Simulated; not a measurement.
## GdBr₃ (BiF3-type structure)

Method: PBE, scalar-relativistic; collinear spin; PAW, 420 eV, Γ-centred 10×10×10 mesh, 0.05 eV Gaussian smearing. The datasets are the program's generated set soft_2.

```
Gd Br
1.0
     0.00000    3.72863    3.72863
     3.72863    0.00000    3.72863
     3.72863    3.72863    0.00000
Gd Br
1 3
Direct
  0.00000 0.00000 0.00000
  0.50000 0.50000 0.50000
  0.25000 0.25000 0.25000
  0.75000 0.75000 0.75000
```

This is a trial structure; measured cells of the compound in the Crystallography Open Database are in space group C2/m.

Magnetic state: ferromagnetic, site spin moments Gd 6.86; Br 0.06 μB.

The run above is the reference. The same cell was run again with other input settings; several of them aren't fit for production, so the rows show the settings' effect and aren't properties of the material.

| keys changed | outcome | ΔE (meV/atom) | P (GPa) | gap on the mesh (eV) | cell moment (μB) | largest force component (eV/Å) | SCF iterations | rough core-seconds | new warnings |
| --- | --- | --- | --- | --- | --- | --- | --- | --- | --- |
| none (reference) | converged | 0.0 | -0.1 | 0.41 | 7.00 | 0.000 | – | – | – |
| kpoints.mp_grid.grid: [10, 10, 10] → [3, 3, 3]; scf.initial_density.chi_scale: 0.3 | converged | 2.6 | -0.1 | 0.64 | 7.00 | 0.000 | 15 | 5 | – |
| hamiltonian.hubbard: {"sites": [{"species": "Gd", "l": "f", "u_eff": 4.0}], "double_counting": "fll"}; basis.ecutwfc: 420 → "500 eV"; basis.ecutrho_ratio: 4 → 6 | converged | – | -0.5 | 1.26 | 7.00 | 0.000 | 12 | 40 | – |
| scf.convergence.dr2_threshold: 1e-08; accuracy: "medium" | converged | 0.0 | -0.1 | 0.41 | 7.00 | 0.000 | 14 | 40 | stress scf threshold loose |
| kpoints.mp_grid.grid: [10, 10, 10] → [12, 12, 12] | converged | 0.0 | -0.1 | 0.41 | 7.00 | 0.000 | 12 | 40 | – |

These changes also left energy (to 0.1 meV/atom), pressure, gap, moment and forces as in the reference: scf.lower_state_search: "standard" | kpoints.mp_grid.grid: [10, 10, 10] → [12, 12, 12]; accuracy: "medium".

ΔE is the energy with the smearing extrapolated to zero. It is left out where the change alters the Hamiltonian or the spin treatment. The varied runs start from atomic densities (corrected by the program's trained start where that serves), with the default search for lower states unless a row changes it, while the reference went on from a saved state, so a magnet may end in another state whatever the setting.

**Question.** What happens with these changes: kpoints.mp_grid.grid: [10, 10, 10] → [15, 15, 15]?

**Answer.** outcome converged, ΔE (meV/atom) 0.0, P (GPa) -0.1, gap on the mesh (eV) 0.43, cell moment (μB) 7.00, largest force component (eV/Å) 0.000, SCF iterations 13, rough core-seconds 60.

**Question.** What happens with these changes: kpoints.mp_grid.grid: [10, 10, 10] → [7, 7, 7]; crystal.symmetry: {"detect": false}?

**Answer.** outcome converged, ΔE (meV/atom) 0.0, P (GPa) -0.1, gap on the mesh (eV) 0.49, cell moment (μB) 7.00, largest force component (eV/Å) 0.000, SCF iterations 13, rough core-seconds 160.

1 further run (cut off, refused for memory, with changed atoms or starts, or in doubt) is left out.

Of the reference: Semilocal functionals without a U place occupied f levels too high and empty ones too low, so gaps that touch them come out too small. No spin–orbit coupling, a notable omission for heavy elements. The run wasn't fully tested for a lower electronic state. Site moments are of spin, integrated over atomic spheres. The moments were started parallel, and the real magnetic order may be another.

Hardware used for the timed runs behind this: 2 threads of Arm Neoverse V1. The hosts were shared, and the program was a development build.
